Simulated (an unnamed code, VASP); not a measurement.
## Cross-check of Cu36Si (Si/Cu(100)) between VASP and the unnamed code

Wanted: the spread between two codes on one cell, functional and k mesh. Of the first pair: The structure shown is the start of the unnamed-code relaxation below; VASP solves that cell, so the two are compared at the walk's first step.

Program: the unnamed code. Level of theory: plane waves, with VASP 6.6.1 beside it; PBE. Results are calculated unless marked as measured.

## 1. The structure

The cell holds 37 atoms: 36 Cu and 1 Si. Cell: a = 7.658 Å, b = 7.658 Å, c = 25.152 Å, α = 90.0°, β = 90.0°, γ = 90.0°. Vacuum lies along c.

## 2. The unnamed code: relaxation, PBE

The unnamed code runs on its default PAW (the set named soft_2) files.

The two programs are compared at the cell with which this relaxation starts, whose forces are those of its first step.

The input, input.yaml:

```yaml
crystal:
  lattice:
    - [7.6579664403, 0.0, 0.0]
    - [0.0, 7.6579664403, 0.0]
    - [0.0, 0.0, 25.1518907564]
  atoms:
    - { symbol: Cu, position: [0.1666666667, 0.1666666667, 0.3578259816] }
    - { symbol: Cu, position: [0.0, 0.0, 0.4295899702] }
    - { symbol: Cu, position: [0.1666666667, 0.1666666667, 0.5025995848] }
    - { symbol: Cu, position: [0.0, 0.0, 0.5732360044] }
    - { symbol: Cu, position: [0.1666666667, 0.5, 0.3578259816] }
    - { symbol: Cu, position: [0.0, 0.3333333333, 0.4295899702] }
    - { symbol: Cu, position: [0.1666666667, 0.5, 0.5025995848] }
    - { symbol: Cu, position: [0.0, 0.3333333333, 0.5732360044] }
    - { symbol: Cu, position: [0.1666666667, 0.8333333333, 0.3578259816] }
    - { symbol: Cu, position: [0.0, 0.6666666667, 0.4295899702] }
    - { symbol: Cu, position: [0.1666666667, 0.8333333333, 0.5025995848] }
    - { symbol: Cu, position: [0.0, 0.6666666667, 0.5732360044] }
    - { symbol: Cu, position: [0.5, 0.1666666667, 0.3578259816] }
    - { symbol: Cu, position: [0.3333333333, 0.0, 0.4295899702] }
    - { symbol: Cu, position: [0.5, 0.1666666667, 0.5025995848] }
    - { symbol: Cu, position: [0.3333333333, 0.0, 0.5732360044] }
    - { symbol: Cu, position: [0.5, 0.5, 0.3578259816] }
    - { symbol: Cu, position: [0.3333333333, 0.3333333333, 0.4295899702] }
    - { symbol: Cu, position: [0.5, 0.5, 0.5025995848] }
    - { symbol: Cu, position: [0.3333333333, 0.3333333333, 0.5732360044] }
    - { symbol: Cu, position: [0.5, 0.8333333333, 0.3578259816] }
    - { symbol: Cu, position: [0.3333333333, 0.6666666667, 0.4295899702] }
    - { symbol: Cu, position: [0.5, 0.8333333333, 0.5025995848] }
    - { symbol: Cu, position: [0.3333333333, 0.6666666667, 0.5732360044] }
    - { symbol: Cu, position: [0.8333333333, 0.1666666667, 0.3578259816] }
    - { symbol: Cu, position: [0.6666666667, 0.0, 0.4295899702] }
    - { symbol: Cu, position: [0.8333333333, 0.1666666667, 0.5025995848] }
    - { symbol: Cu, position: [0.6666666667, 0.0, 0.5732360044] }
    - { symbol: Cu, position: [0.8333333333, 0.5, 0.3578259816] }
    - { symbol: Cu, position: [0.6666666667, 0.3333333333, 0.4295899702] }
    - { symbol: Cu, position: [0.8333333333, 0.5, 0.5025995848] }
    - { symbol: Cu, position: [0.6666666667, 0.3333333333, 0.5732360044] }
    - { symbol: Cu, position: [0.8333333333, 0.8333333333, 0.3578259816] }
    - { symbol: Cu, position: [0.6666666667, 0.6666666667, 0.4295899702] }
    - { symbol: Cu, position: [0.8333333333, 0.8333333333, 0.5025995848] }
    - { symbol: Cu, position: [0.6666666667, 0.6666666667, 0.5732360044] }
    - { symbol: Si, position: [0.1666666667, 0.1666666667, 0.6421740184] }
kpoints:
  mp_grid: { grid: [4, 4, 1] }
hamiltonian:
  xc: pbe
scf:
  occupations: { method: fermi_dirac, width: 0.1 }
  convergence: { dr2_threshold: 1.0e-08 }
efield:
  axis: 3
  dipole_correction: true
  ramp_position: 0.97
  ramp_width: 0.06
relax:
  f_tol: 0.02
  max_steps: 60
  constraints:
    - { sites: [0, 1, 4, 5, 8, 9, 12, 13, 16, 17, 20, 21, 24, 25, 28, 29, 32, 33] }
output:
  write_potential: true
  write_density: true
  volumetric_format: npy
```

The run is started by

```sh
$ dft run input.yaml --threads 4 --pin off --max-ram 16384MiB --backend cpu --events-out ev --progress --plain --runs-dir out
```

Numbers of over 12 decimals in the logs are rounded to 6 here.

What it wrote:

```text
Engine: dft, x86_64-unknown-linux-gnu
Pseudopotentials: kind: paw
Pseudopotential: Cu, paw, valence charge 19, recommended cutoff 420 eV (normal), Cu.paw
Pseudopotential: Si, paw, valence charge 4, recommended cutoff 420 eV (normal), Si.paw
Functional definition: PBE
  parameter kappa = 0.804
  parameter beta = 0.066725
  exchange = pbe_x(kappa = kappa, mu = beta*pi^2/3)
  correlation = pbe_c(beta = beta)
Crystal: 37 atoms, lattice volume = 1475.019 Å³
Basis set: ecut = 420 eV, 28841 PW (Γ), exchange–correlation on 108×108×360 points (8 copies of the dense FFT grid, shifted against one another)
Bands: 413, of which v1, the nominal top of the filled ones, is band 344 counted from 1 (343 counted from 0)
Symmetry: 8 space group operations
Space group: P4mm (ITA 99), of the structure as read, at distance tolerance 1.1e-4 Å
k-points: 6 of 16
Non-local potential: Cu, projectors of the file, l = 0: 3, l = 1: 2, l = 2: 3, l = 3: 1
Non-local potential: Si, projectors of the file, l = 0: 2, l = 1: 2, l = 2: 2
PAW form: soft (Blöchl's): semilocal exchange-correlation on the pseudo side does not see the compensation charge
PAW one-centre angular grid: Cu, 590 points (default); XC on 64 Gauss nodes
PAW one-centre angular grid: Si, 110 points (default); XC on 64 Gauss nodes
Initial density: superposition of atomic densities (neutral atoms: chi_scale 0, normalization atom), corrected by the library's trained network
Initial wavefunctions: pseudopotential atomic-orbital guess
Functional: x = pbe(κ = 0.804, μ = 0.219515), c = pbe(β = 0.066725)
SCF iter   1: F=—  HF=-239130.983340 eV  |F-HF|=—  |Δ(HF+E_count)|=         —  Δρ=1.97e-3  dr2=2.69e-1  ethr=1.77e-3  p=-0.069 e·Å  D=-8.47e-3 V/Å  ΔV_dip=0.21 eV  dr2_dipole=5.64e-2  V_vac-E_F(+/−)=4.64/4.43 eV  ⟨swp⟩=8.8  Hψ=11410  notcnv=0  defer=172
efield: sawtooth ramp at fractional position 0.9700 (set: `efield.ramp_position`, or a place that a band, a saddle search or an elastic batch's reference lends), width 0.0600; the density the first Hamiltonian is built on has a dipole p = -0.069 e·Å; the dipole correction subtracts the counter field D = -8.47e-3 V/Å, which shifts the + side's vacuum level by +0.21 eV against the − side's; the planar-averaged density in the ramp window peaks in size at 2.8e-5 e/Å³
preconditioner: auto → LDOS  [metal: Δε(μ)=0.021 eV  Ē_g=7.757 eV  σ=0.100 eV  W_gap=0.05  n_scr=346 (ndim 8)  ℏωp=19.3 eV  f_vac=0.648  D(μ)=14.78/eV (n_scr^D=66)  β→1.0]
SCF iter   2: F=—  HF=-239130.993050 eV  |F-HF|=—  |Δ(HF+E_count)|=   9.71e-3  Δρ=1.56e-3  dr2=2.84e-2  ethr=3.91e-5  p=-0.060 e·Å  D=-7.31e-3 V/Å  ΔV_dip=0.18 eV  dr2_dipole=1.27e-5  V_vac-E_F(+/−)=4.71/4.53 eV  ⟨swp⟩=2.0  Hψ=4063  notcnv=0  defer=261
SCF iter   3: F=—  HF=-239131.000159 eV  |F-HF|=—  |Δ(HF+E_count)|=   7.11e-3  Δρ=2.30e-3  dr2=5.04e-2  ethr=4.13e-6  p=-0.059 e·Å  D=-7.25e-3 V/Å  ΔV_dip=0.18 eV  dr2_dipole=7.16e-5  V_vac-E_F(+/−)=4.71/4.53 eV  ⟨swp⟩=2.2  Hψ=4176  notcnv=0  defer=261
SCF iter   4: F=—  HF=-239130.991774 eV  |F-HF|=—  |Δ(HF+E_count)|=   8.38e-3  Δρ=5.70e-4  dr2=5.32e-3  ethr=4.13e-6  p=-0.059 e·Å  D=-7.19e-3 V/Å  ΔV_dip=0.18 eV  dr2_dipole=3.19e-5  V_vac-E_F(+/−)=4.71/4.53 eV  ⟨swp⟩=2.0  Hψ=3316  notcnv=0  defer=261
SCF iter   5: F=—  HF=-239130.990848 eV  |F-HF|=—  |Δ(HF+E_count)|=   9.26e-4  Δρ=2.21e-4  dr2=6.46e-4  ethr=7.73e-7  p=-0.058 e·Å  D=-7.06e-3 V/Å  ΔV_dip=0.18 eV  dr2_dipole=5.64e-6  V_vac-E_F(+/−)=4.71/4.54 eV  ⟨swp⟩=2.0  Hψ=3395  notcnv=0  defer=261
SCF iter   6: F=—  HF=-239130.990785 eV  |F-HF|=—  |Δ(HF+E_count)|=   6.35e-5  Δρ=8.41e-5  dr2=9.56e-5  ethr=9.39e-8  p=-0.057 e·Å  D=-7.03e-3 V/Å  ΔV_dip=0.18 eV  dr2_dipole=1.10e-7  V_vac-E_F(+/−)=4.72/4.54 eV  ⟨swp⟩=2.0  Hψ=3673  notcnv=0  defer=261
SCF iter   7: F=—  HF=-239130.990727 eV  |F-HF|=—  |Δ(HF+E_count)|=   5.78e-5  Δρ=2.58e-5  dr2=8.82e-6  ethr=1.39e-8  p=-0.057 e·Å  D=-6.98e-3 V/Å  ΔV_dip=0.18 eV  dr2_dipole=4.77e-8  V_vac-E_F(+/−)=4.72/4.54 eV  ⟨swp⟩=2.0  Hψ=3366  notcnv=0  defer=261
SCF iter   8: F=—  HF=-239130.991661 eV  |F-HF|=—  |Δ(HF+E_count)|=   9.34e-4  Δρ=1.48e-5  dr2=2.91e-6  ethr=1.28e-9  p=-0.057 e·Å  D=-6.96e-3 V/Å  ΔV_dip=0.18 eV  dr2_dipole=2.02e-9  V_vac-E_F(+/−)=4.72/4.54 eV  ⟨swp⟩=2.7  Hψ=4287  notcnv=0  defer=261
SCF iter   9: F=—  HF=-239130.991662 eV  |F-HF|=—  |Δ(HF+E_count)|=   6.48e-7  Δρ=6.11e-6  dr2=6.10e-7  ethr=4.23e-10  p=-0.057 e·Å  D=-6.95e-3 V/Å  ΔV_dip=0.17 eV  dr2_dipole=2.23e-8  V_vac-E_F(+/−)=4.72/4.55 eV  ⟨swp⟩=2.0  Hψ=4166  notcnv=0  defer=261
SCF iter  10: F=—  HF=-239130.991662 eV  |F-HF|=—  |Δ(HF+E_count)|=   7.55e-7  Δρ=3.32e-6  dr2=1.89e-7  ethr=8.87e-11  p=-0.057 e·Å  D=-6.95e-3 V/Å  ΔV_dip=0.17 eV  dr2_dipole=2.35e-8  V_vac-E_F(+/−)=4.72/4.55 eV  ⟨swp⟩=2.3  Hψ=4294  notcnv=0  defer=256
[...]
k-point 5: bands = [... 340 lower, 1.9412, 1.9472, 1.9472, 1.9498, 1.9695, 2.0957, 2.0957, 2.2161, ... 65 higher]
--- Relaxed structure (5 steps of the walk, 5 accepted, 0 SCFs on fresh bases) ---
  F+E_penalty+E_count = -239131.31427376 eV   max|allowed force component| = 6.282e-3 eV/Å
  atoms:
    - { symbol: Cu, position: [0.166667, 0.166667, 0.3578259816] }
    - { symbol: Cu, position: [1.6666659794015235e-11, 1.6666659794015235e-11, 0.429590] }
    - { symbol: Cu, position: [0.166667, 0.166667, 0.502383] }
    - { symbol: Cu, position: [-0.00603409, -0.00603409, 0.575270] }
    - { symbol: Cu, position: [0.166667, 0.500000, 0.3578259816] }
    - { symbol: Cu, position: [1.6666659794015235e-11, 0.333333, 0.429590] }
    - { symbol: Cu, position: [0.166667, 0.498547, 0.502765] }
    - { symbol: Cu, position: [-0.00603409, 0.339367, 0.575270] }
    - { symbol: Cu, position: [0.166667, 0.833333, 0.3578259816] }
    - { symbol: Cu, position: [1.6666659794015235e-11, 0.666667, 0.429590] }
    - { symbol: Cu, position: [0.166667, 0.834786, 0.502765] }
    - { symbol: Cu, position: [-0.000401072, 0.666667, 0.572850] }
    - { symbol: Cu, position: [0.500000, 0.166667, 0.3578259816] }
    - { symbol: Cu, position: [0.333333, 1.6666659794015235e-11, 0.429590] }
    - { symbol: Cu, position: [0.498547, 0.166667, 0.502765] }
    - { symbol: Cu, position: [0.339367, -0.00603409, 0.575270] }
    - { symbol: Cu, position: [0.500000, 0.500000, 0.3578259816] }
    - { symbol: Cu, position: [0.333333, 0.333333, 0.429590] }
    - { symbol: Cu, position: [0.500176, 0.500176, 0.502219] }
    - { symbol: Cu, position: [0.339367, 0.339367, 0.575270] }
    - { symbol: Cu, position: [0.500000, 0.833333, 0.3578259816] }
    - { symbol: Cu, position: [0.333333, 0.666667, 0.429590] }
    - { symbol: Cu, position: [0.500176, 0.833157, 0.502219] }
    - { symbol: Cu, position: [0.333734, 0.666667, 0.572850] }
[...]
- { symbol: Cu, position: [0.833333, 0.500000, 0.3578259816] }
    - { symbol: Cu, position: [0.666667, 0.333333, 0.429590] }
    - { symbol: Cu, position: [0.833157, 0.500176, 0.502219] }
    - { symbol: Cu, position: [0.666667, 0.333734, 0.572850] }
    - { symbol: Cu, position: [0.833333, 0.833333, 0.3578259816] }
    - { symbol: Cu, position: [0.666667, 0.666667, 0.429590] }
    - { symbol: Cu, position: [0.833157, 0.833157, 0.502219] }
    - { symbol: Cu, position: [0.666667, 0.666667, 0.572702] }
    - { symbol: Si, position: [0.166667, 0.166667, 0.629030] }
```

The job ended after 16 min (4 threads of Intel Xeon Platinum 8259CL at 2.50GHz (Skylake/Cascade Lake), shared host; peak memory 11 GiB).

In the SCF lines HF is the Harris–Foulkes energy and dr2 the Hartree energy of the density residual, in eV; the loop may stop once dr2 is under the threshold and the program's other checks hold. Hψ counts applications of the Hamiltonian.

## 3. VASP: single point, PBE, start cell, pair 1

The same cell, functional, mesh and smearing now go to VASP, with its own data sets.

Lines of VASP's logs that name or quote its potential files are left out.

The input, INCAR:

```
SYSTEM = Cu36Si
PREC = Accurate
ENCUT = 520
EDIFF = 1E-06
NELM = 120
ISMEAR = -1
SIGMA = 0.1
LREAL = Auto
ALGO = Normal
GGA = PE
NBANDS = 232
LASPH = .TRUE.
LORBIT = 11
LWAVE = .FALSE.
LCHARG = .FALSE.
ISIF = 2
LDIPOL = .TRUE.
IDIPOL = 3
DIPOL = 0.5 0.5 0.47
LVHAR = .TRUE.
GGA_COMPAT = .FALSE.
NELMDL = -8
KPAR = 4
```

The input, POSCAR:

```
Cu36Si
1.0
    7.6579664403      0.0000000000      0.0000000000
    0.0000000000      7.6579664403      0.0000000000
    0.0000000000      0.0000000000     25.1518907564
Cu Si
36 1
Direct
    0.1666667006      0.1666667006      0.3578259816
    0.0000000653      0.0000000653      0.4295899702
    0.1666667006      0.1666667006      0.5025995907
    0.0000000653      0.0000000653      0.5732359901
    0.1666667006      0.5000000000      0.3578259816
    0.0000000653      0.3333333359      0.4295899702
    0.1666667006      0.5000000000      0.5025995907
    0.0000000653      0.3333333359      0.5732359901
    0.1666667006      0.8333334012      0.3578259816
    0.0000000653      0.6666667006      0.4295899702
    0.1666667006      0.8333334012      0.5025995907
    0.0000000653      0.6666667006      0.5732359901
    0.5000000000      0.1666667006      0.3578259816
    0.3333333359      0.0000000653      0.4295899702
    0.5000000000      0.1666667006      0.5025995907
    0.3333333359      0.0000000653      0.5732359901
    0.5000000000      0.5000000000      0.3578259816
    0.3333333359      0.3333333359      0.4295899702
    0.5000000000      0.5000000000      0.5025995907
    0.3333333359      0.3333333359      0.5732359901
    0.5000000000      0.8333334012      0.3578259816
    0.3333333359      0.6666667006      0.4295899702
    0.5000000000      0.8333334012      0.5025995907
    0.3333333359      0.6666667006      0.5732359901
    0.8333334012      0.1666667006      0.3578259816
    0.6666667006      0.0000000653      0.4295899702
    0.8333334012      0.1666667006      0.5025995907
    0.6666667006      0.0000000653      0.5732359901
    0.8333334012      0.5000000000      0.3578259816
    0.6666667006      0.3333333359      0.4295899702
    0.8333334012      0.5000000000      0.5025995907
    0.6666667006      0.3333333359      0.5732359901
    0.8333334012      0.8333334012      0.3578259816
    0.6666667006      0.6666667006      0.4295899702
    0.8333334012      0.8333334012      0.5025995907
    0.6666667006      0.6666667006      0.5732359901
    0.1666667006      0.1666667006      0.6421740280
```

The input, KPOINTS:

```
Automatic mesh
0
Gamma
4 4 1
0 0 0
```

PAW data sets: Cu and Si (PBE family, release 64).

The run is started by

```sh
$ mpirun -np 4 vasp_std
```

What it wrote:

```text
[banner, memory and clock lines left out]
running    4 mpi-ranks, on    1 nodes
[...]
LDA part: xc-table for (Slater+PW92), standard interpolation
 POSCAR, INCAR and KPOINTS ok, starting setup
[...]
entering main loop
       N       E                     dE             d eps       ncg     rms          rms(c)
DAV:   1     0.369089939692E+04    0.36909E+04   -0.16611E+05  2784   0.198E+03
DAV:   2     0.313792766475E+03   -0.33771E+04   -0.32800E+04  2784   0.447E+02
DAV:   3    -0.127256913543E+03   -0.44105E+03   -0.41331E+03  2888   0.215E+02
DAV:   4    -0.157219224030E+03   -0.29962E+02   -0.28561E+02  3200   0.711E+01
[...]
DAV:  36    -0.128802789097E+03   -0.15804E-05   -0.83421E-08  1664   0.181E-03    0.466E-04
DAV:  37    -0.128802790290E+03   -0.11928E-05   -0.64909E-08  1680   0.148E-03    0.264E-04
DAV:  38    -0.128802790769E+03   -0.47938E-06   -0.38950E-08  1712   0.149E-03
   1 F= -.12880279E+03 E0= -.12856438E+03  d E =-.476823E+00
```

Parts of OUTCAR (step 3):

```text
  Total       -7.7710167     -7.7710167     -3.0794872     -0.0000000     -0.0000000      0.0000000
  in kB       -8.4409410     -8.4409410     -3.3449638     -0.0000000     -0.0000000      0.0000000
  external PRESSURE =      -6.7422820 kB  Pullay stress =       0.0000000 kB

 POSITION                                       TOTAL-FORCE (eV/Angst)
 -----------------------------------------------------------------------------------
      1.27633      1.27633      9.00000        -0.000000     -0.000000      0.104868
      0.00000      0.00000     10.80500        -0.009331     -0.009331     -0.086069
      1.27633      1.27633     12.64133        -0.000000     -0.000000     -0.360946
      0.00000      0.00000     14.41797         0.065702      0.065702      0.576811
      1.27633      3.82898      9.00000        -0.000000     -0.011137      0.104401
      0.00000      2.55266     10.80500        -0.009331      0.009331     -0.086069
      1.27633      3.82898     12.64133        -0.000000      0.001489     -0.049902
      0.00000      2.55266     14.41797         0.065702     -0.065702      0.576811
      1.27633      6.38164      9.00000        -0.000000      0.011137      0.104401
      0.00000      5.10531     10.80500         0.010432     -0.000000     -0.093087
      1.27633      6.38164     12.64133        -0.000000     -0.001489     -0.049902
      0.00000      5.10531     14.41797        -0.017398     -0.000000      0.007176
      3.82898      1.27633      9.00000        -0.011137     -0.000000      0.104401
      2.55266      0.00000     10.80500         0.009331     -0.009331     -0.086069
[...]
-----------------------------------------------------------------------------------
    total drift:                               -0.000000     -0.000000     -0.007271

  FREE ENERGIE OF THE ION-ELECTRON SYSTEM (eV)
  ---------------------------------------------------
  free  energy   TOTEN  =      -128.8027907694 eV

  energy  without entropy=     -128.3259681937  energy(sigma->0) =     -128.56437948

[... 3 further parts left out ...]
[key lines of the parts left out:]
E-fermi :  -0.9115
```

## 4. Differences

Known differences besides the potentials themselves: the data sets hold 688 valence electrons in the unnamed code (on its default PAW (the set named soft_2) files) and 400 in VASP; the cutoff is 420 eV in the unnamed code and 520 eV in VASP (PREC = Accurate, projectors in real space). Total energies have different zeros and are not compared.

Forces on 9 of the 37 atoms, those with the largest forces and the largest differences (eV/Å; atoms numbered as in POSCAR):

```
atom        unnamed x, y, z           VASP x, y, z
 Cu1    0.000, 0.000, 0.131    0.000, 0.000, 0.105
 Cu3   0.000, 0.000, -0.365   0.000, 0.000, -0.361
 Cu4    0.070, 0.070, 0.560    0.066, 0.066, 0.577
 Cu8   0.070, -0.070, 0.560   0.066, -0.066, 0.577
Cu16   -0.070, 0.070, 0.560   -0.066, 0.066, 0.577
Cu20  -0.070, -0.070, 0.560  -0.066, -0.066, 0.577
Cu21   0.030, -0.030, 0.094   0.030, -0.030, 0.069
Cu34   0.000, 0.000, -0.185   0.000, 0.000, -0.184
Si37   0.000, 0.000, -1.640   0.000, 0.000, -1.607
```

The forces differ by 10 meV/Å r.m.s., which is 5.2 % of the r.m.s. force of 0.196 eV/Å (both taken over all components). Where the cell holds vacuum, a pressure given here is an average over it and none of the material.

## 5. The unnamed code: relaxation, PBE

This run makes the geometry at which the two programs are then compared.

The structure compared here is the end of the unnamed-code relaxation.

This is the run of step 2 again, met here at its other cell.

[end of part 1 of 2]

[Lines on the potential files, build, host, timing and source positions are cut from VASP's logs without a mark.]

[Logs are printed without paths, hosts, clocks, repeated set-up lines and the standing remarks that a program may print on its own settings, such as how far it seeks lower states.]

[Hosts, paths, dates, database ids (printed as entryN), source tags and the programs' standing remarks are cut or masked in the printed files.]

[VASP runs that did not converge can be left out without a line of their own.]
